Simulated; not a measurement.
input.yaml

```yaml
crystal:
  lattice:
    - [5.3289913774, 0.0, 0.0]
    - [0.0, 5.3289913774, 0.0]
    - [0.0, 0.0, 5.3289913774]
  atoms:
    - { symbol: Ge, position: [1.0, 1.0, 0.0] }
    - { symbol: Ge, position: [0.5, 0.5, 0.5] }
    - { symbol: Ge, position: [0.25, 0.0, 0.5] }
    - { symbol: Ge, position: [0.75, 0.0, 0.5] }
    - { symbol: Ge, position: [0.5, 0.25, 0.0] }
    - { symbol: Ge, position: [0.5, 0.75, 1.0] }
    - { symbol: Ge, position: [1.0, 0.5, 0.25] }
    - { symbol: Ge, position: [1.0, 0.5, 0.75] }
hamiltonian:
  xc: pbesol
  pseudopotentials:
    kind: paw
    paw:
      Ge: "pseudopotentials/Ge.paw"
basis:
  ecutwfc: 420
  fft_grid_basis: typed
kpoints:
  mp_grid: { grid: [7, 7, 7], shift: [0, 0, 0] }
magnetization:
  spin_polarized: false
scf:
  occupations: { method: fermi_dirac, width: 0.1 }
output:
  write_density: true
  write_potential: true
  elf: true
  volumetric_format: npy
```

Output

```
Warning: the record states the generating functional pbe (its physics header spells it `PBE`), which answers neither for hamiltonian.xc's functional nor for the pbesol family's — results may be inconsistent (PPs are generated against a specific XC)
Engine: dft, aarch64-unknown-linux-gnu
Pseudopotentials: kind: paw
Pseudopotential: Ge, paw, valence charge 14, recommended cutoff 420 eV (normal) 
Functional definition: PBEsol
  exchange = pbesol_x
  correlation = pbesol_c
Crystal: 8 atoms, lattice volume = 151.333 Å³
Basis set: ecut = 420 eV, 2945 PW (Γ)
Bands: 68, of which v1, the nominal top of the filled ones, is band 56 counted from 1 (55 counted from 0)
Symmetry: 48 space group operations
Space group: Pm-3n (ITA 223), of the structure as read, at distance tolerance 5.3e-5 Å
k-points: 20 of 343
Non-local potential: Ge, projectors of the file, l = 0: 2, l = 1: 2, l = 2: 3, l = 3: 1
PAW form: soft (Blöchl's): semilocal exchange-correlation on the pseudo side does not see the compensation charge
PAW frozen core: Ge, regenerated for the run's functional, and the local potential with it (the file was generated under x = pbe(κ = 0.804, μ = 0.2195149727645171), c = pbe(β = 0.06672455060314922))
PAW one-centre angular grid: Ge, 590 points (default); XC on 64 Gauss nodes
Initial density: superposition of atomic densities (neutral atoms: chi_scale 0, normalization atom), corrected by the library's trained network
Initial wavefunctions: pseudopotential atomic-orbital guess
Functional: x = pbesol(κ = 0.804, μ = 0.12345679012345678), c = pbesol(β = 0.046)
SCF iter   1: F=—  HF=-34025.400841 eV  |F-HF|=—  |Δ(HF+E_count)|=         —  Δρ=1.41e-3  dr2=1.61e-3  ethr=1.77e-3  ⟨swp⟩=6.1  Hψ=4808  notcnv=0  defer=4
SCF iter   2: F=—  HF=-34025.396359 eV  |F-HF|=—  |Δ(HF+E_count)|=   4.48e-3  Δρ=6.11e-4  dr2=3.24e-4  ethr=1.44e-6  ⟨swp⟩=2.0  Hψ=2708  notcnv=0  defer=4
SCF iter   3: F=—  HF=-34025.396381 eV  |F-HF|=—  |Δ(HF+E_count)|=   2.14e-5  Δρ=2.96e-4  dr2=9.00e-5  ethr=2.89e-7  ⟨swp⟩=2.0  Hψ=2465  notcnv=0  defer=4
SCF iter   4: F=—  HF=-34025.396378 eV  |F-HF|=—  |Δ(HF+E_count)|=   2.82e-6  Δρ=4.44e-5  dr2=3.06e-6  ethr=8.04e-8  ⟨swp⟩=2.3  Hψ=2069  notcnv=0  defer=4
SCF iter   5: F=—  HF=-34025.396376 eV  |F-HF|=—  |Δ(HF+E_count)|=   1.34e-6  Δρ=2.14e-5  dr2=4.54e-7  ethr=2.73e-9  ⟨swp⟩=2.0  Hψ=2465  notcnv=0  defer=4
SCF iter   6: F=-34025.396376 eV  HF=-34025.396376 eV  |F-HF|=1.25e-7  |Δ(HF+E_count)|=   1.53e-7  Δρ=1.04e-5  dr2=8.40e-8  ethr=8.93e-11  ⟨swp⟩=5.8  Hψ=3523  notcnv=0
SCF 1 converged in 6 iterations: F = -34025.396376 eV  dr2 = 8.40e-8
SCF converged after 6 iterations
Free energy (F): -34025.396376 eV
Harris-Foulkes:  -34025.396376 eV  (|F-HF|=1.25e-7)
Internal energy: -34025.275509 eV  (E = F + TS)
E sigma→0 (E₀):  -34025.335943 eV
Entropy (-TS):   -0.120867 eV (-15.108 meV/atom)
Fermi energy:    11.046349 eV
--- Per-component energies (eV) ---
  E_band       = -921.453718
  E_kinetic    = 883.378489
  E_local      = -17100.904360  (includes V_loc(G=0)·N_el)
  E_nonlocal   = 3331.893174
  E_hartree    = 7465.207202
  E_xc         = -601.258195
  E_vxc        = -518.588472  (∫ρ·V_xc dr)
  E_paw        = -15801.222678  (= ΣΔE_a)
  E_vpaw       = -2447.612610  (= ΣTr[D̂ρ^β])
  E_aug_tail   = 0.002747  (compensation charges beyond the density's cutoff)
  E_ewald      = -12209.715379
  E_core_change = 7.343490  (= ΣΔE_core)
  E_smearing   = -0.120867  (= −TS)
  E_closure    = -0.000000  (closes the sum)
  Σ components = -34025.396376   (vs F -34025.396376, Δ=0.00e0)
--- Band table (eV; the first three rows and the last of 20) ---
  k-point 0: bands = ["-13.8854", "-13.8805", "-13.8805", "-13.8128", "-13.8128", "-13.8128", "-13.7921", "-13.7921", "-13.7865", "-13.7856", "-13.7856", "-13.7856", "-13.7719", "-13.7719", "-13.7719", "-13.7677", "-13.7489", "-13.7489", "-13.7489", "-13.7354", "-13.7354", "-13.7212", "-13.7212", "-13.7212", "-13.7186", "-13.7186", "-13.7186", "-13.6895", "-13.6895", "-13.6651", "-13.6651", "-13.6651", "-13.6637", "-13.6637", "-13.6637", "-13.6631", "-13.6631", "-13.6389", "-13.6389", "-13.6389", "-2.2609", "2.0549", "2.0549", "2.3007", "3.8148", "3.8148", "3.8148", "5.9728", "7.4588", "7.4588", "7.8993", "7.8993", "7.8993", "9.0611", "9.0611", "9.0611", "10.4136", "10.4136", "10.4136", "10.9134", "13.9096", "13.9096", "13.9096", "14.3120", "14.3120", "14.3120", "17.2237", "17.2237"]
  k-point 1: bands = ["-13.8839", "-13.8806", "-13.8699", "-13.8151", "-13.8104", "-13.8104", "-13.7909", "-13.7906", "-13.7885", "-13.7865", "-13.7865", "-13.7856", "-13.7721", "-13.7707", "-13.7707", "-13.7664", "-13.7520", "-13.7510", "-13.7510", "-13.7368", "-13.7361", "-13.7224", "-13.7224", "-13.7206", "-13.7179", "-13.7164", "-13.7164", "-13.6881", "-13.6865", "-13.6673", "-13.6673", "-13.6656", "-13.6656", "-13.6650", "-13.6644", "-13.6637", "-13.6616", "-13.6508", "-13.6368", "-13.6368", "-2.1547", "1.4059", "2.1505", "2.3191", "3.9069", "3.9069", "4.4623", "5.6052", "6.7101", "7.3221", "7.5696", "7.5696", "8.7732", "8.7732", "8.9954", "9.8658", "10.5150", "10.6658", "11.2427", "11.2427", "12.9279", "12.9279", "13.5331", "14.8136", "15.4788", "15.4788", "15.8690", "17.2798"]
  k-point 2: bands = ["-13.8829", "-13.8808", "-13.8374", "-13.8180", "-13.8053", "-13.8053", "-13.7982", "-13.7881", "-13.7881", "-13.7867", "-13.7850", "-13.7830", "-13.7732", "-13.7667", "-13.7667", "-13.7656", "-13.7590", "-13.7529", "-13.7529", "-13.7393", "-13.7379", "-13.7301", "-13.7301", "-13.7192", "-13.7169", "-13.7097", "-13.7097", "-13.6853", "-13.6843", "-13.6774", "-13.6717", "-13.6717", "-13.6702", "-13.6702", "-13.6679", "-13.6647", "-13.6638", "-13.6598", "-13.6325", "-13.6325", "-1.8363", "0.3552", "2.4303", "2.5899", "4.1643", "4.1643", "4.4813", "4.7986", "6.7630", "6.7630", "7.2937", "7.4707", "8.8250", "8.8250", "9.2509", "10.8167", "11.3505", "11.4102", "11.6347", "11.6347", "12.7620", "13.0577", "13.0577", "13.5630", "15.5984", "16.7147", "16.7147", "17.4136"]
  k-point 19: bands = ["-13.7956", "-13.7953", "-13.7953", "-13.7893", "-13.7893", "-13.7885", "-13.7872", "-13.7855", "-13.7855", "-13.7836", "-13.7836", "-13.7811", "-13.7811", "-13.7720", "-13.7720", "-13.7710", "-13.7506", "-13.7496", "-13.7496", "-13.7488", "-13.7461", "-13.7423", "-13.7423", "-13.7350", "-13.7339", "-13.7339", "-13.7326", "-13.7297", "-13.7288", "-13.7288", "-13.6668", "-13.6668", "-13.6664", "-13.6655", "-13.6655", "-13.6641", "-13.6593", "-13.6593", "-13.6589", "-13.6589", "0.5900", "1.2907", "1.2907", "1.3642", "2.0091", "2.0091", "2.0903", "2.7453", "10.1178", "10.2900", "10.2900", "10.8678", "11.0615", "11.0615", "11.4384", "11.9156", "11.9156", "12.2563", "12.3856", "12.6397", "12.6397", "12.9917", "12.9917", "13.7285", "13.7285", "13.7290", "13.7756", "14.2022"]
```

Command:

```sh
dft run input.yaml --threads 4 --pin off --max-ram 8192MiB --backend cpu --events-out ev --progress --plain --runs-dir out
```

On 4 threads of Arm Neoverse V2 (shared host) this took about 2.9 s of wall time and 11 s of CPU time, with 0.58 GiB at the peak.
